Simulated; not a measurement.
# Band structure of TiCl2

```
Ti Cl
1.0
     0.00000    3.08712    3.08712
     3.08712    0.00000    3.08712
     3.08712    3.08712    0.00000
Ti Cl
1 2
Direct
  0.00000 0.00000 0.00000
  0.25000 0.25000 0.25000
  0.75000 0.75000 0.75000
```

Atoms are numbered in the order listed.

The cell was built from the fluorite type and relaxed in the same program, and has space group Fm-3m; it needn't be a known or the stable phase.

The calculation used an electronic-structure code, DFT, PBE, all-electron LAPW, scalar-relativistic.

Numerical set-up: a Γ-centred 12×12×12 k mesh, Fermi–Dirac smearing of 0.08 eV, basis error target 1 meV/atom, no spin polarisation.

Points in fractions of the reciprocal vectors of this cell: Γ (0, 0, 0), X (0.5, 0, 0.5), U (0.625, 0.25, 0.625), K (0.375, 0.375, 0.75), L (0.5, 0.5, 0.5), W (0.5, 0.25, 0.75). The path joins them by straight lines in the order Γ–X–U–K–Γ–L–W–X; legs that retrace an earlier one aren't tabulated. Energies are in eV from the Fermi level.

Is there a gap?

None at this level of theory (metallic, semimetallic, or a small gap that the functional closes).

List the levels between -8 and 1 eV at the symmetry points.


Γ: -6.90 (×3), -4.04 (×3), -0.37 (×2)
X: -7.00 (×2), -4.12 (×2), -3.19, -0.47, 0.27, 0.62
U: -7.95, -6.95, -6.72, -4.67, -4.43, -3.44, -0.12, 0.25, 0.69, 0.89
K: -7.95, -6.95, -6.72, -4.67, -4.43, -3.44, -0.12, 0.25, 0.69, 0.89
L: -6.09 (×2), -6.08, -5.77, -5.51 (×2), -0.05 (×2), 0.63
W: -7.79, -7.58, -5.70 (×2), -3.99, -3.38, 0.12 (×2), 0.72 (×2)

Cost: the run behind this (3 atoms in its input) took 25 s on one thread (processor not recorded). The program was a development build.
